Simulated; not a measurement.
## BeH2O2: O-17 NMR of the central transition

Cell: a COD entry whose atoms were relaxed with PBE, the cell held.

Space group P2_12_12_1 (No. 19); a = 4.5260, b = 4.6318, c = 7.0192 Å.

```csv
site,Wyckoff,site symmetry,x,y,z
Be,4a,1,0.0424,0.6925,0.6261
H5,4a,1,0.2755,0.0900,0.5793
H9,4a,1,0.3537,0.4106,0.7849
O13,4a,1,0.1717,0.1139,0.0566
O17,4a,1,0.1565,0.3939,0.7253
```

One atom of each set is listed.

The numbers come from a DFT calculation (r2SCAN, plane waves and PAW, scalar-relativistic, 500 eV cutoff, Γ-centred 5×5×3 k-points, Fermi–Dirac smearing 0.02 eV).

O-17 has I = 5/2 and Q = -25.58 mb (Pyykkö 2018); at 7.05 T its Larmor frequency is ν₀ = 40.7 MHz. Only the quadrupole interaction is simulated: positions count from each site's isotropic chemical shift, and J coupling is left out, as are shift anisotropy and dipolar coupling, which fast spinning averages.

Task: Simulate the second-order pattern (fast magic-angle spinning, Gaussian broadening 0.6 kHz) of site O13 (1 H at 0.99 Å, 2 Be at 1.65 Å; also 1 H at 1.82 Å).

Result: The calculation gives C_Q = -6.42 MHz and η = 0.48, so ν_Q = 0.963 MHz and the centre of gravity lies at -161 ppm (-6.54 kHz).

(offset (kHz), height): (-16.61, 0), (-16.17, 1), (-15.73, 5), (-15.30, 8), (-14.86, 9), (-14.43, 9), (-13.99, 9), (-13.55, 10), (-13.12, 10), (-12.68, 12), (-12.24, 23), (-11.81, 31), (-11.37, 33), (-10.94, 35), (-10.50, 38), (-10.06, 41), (-9.63, 47), (-9.19, 60), (-8.76, 96), (-8.32, 99), (-7.88, 80), (-7.45, 73), (-7.01, 70), (-6.58, 70), (-6.14, 71), (-5.70, 76), (-5.27, 86), (-4.83, 100), (-4.39, 89), (-3.96, 73), (-3.52, 64), (-3.09, 58), (-2.65, 54), (-2.21, 51), (-1.78, 48), (-1.34, 45), (-0.91, 38), (-0.47, 15), (-0.03, 1), (0.40, 0)

At O13 V_zz points along its shortest bond, to H (within 2°).

The largest force is 0.4 eV/Å, so the atoms aren't at the calculated equilibrium and relaxing them would move these values.

The run took 42 s of wall time (42 s of CPU time) and 0.64 GiB at its peak, on 1 thread of Arm Neoverse V1 (aarch64; 8 cores open to the job, memory cap 2.5 GiB, no GPU), a shared host with a load of 0.6 a core.
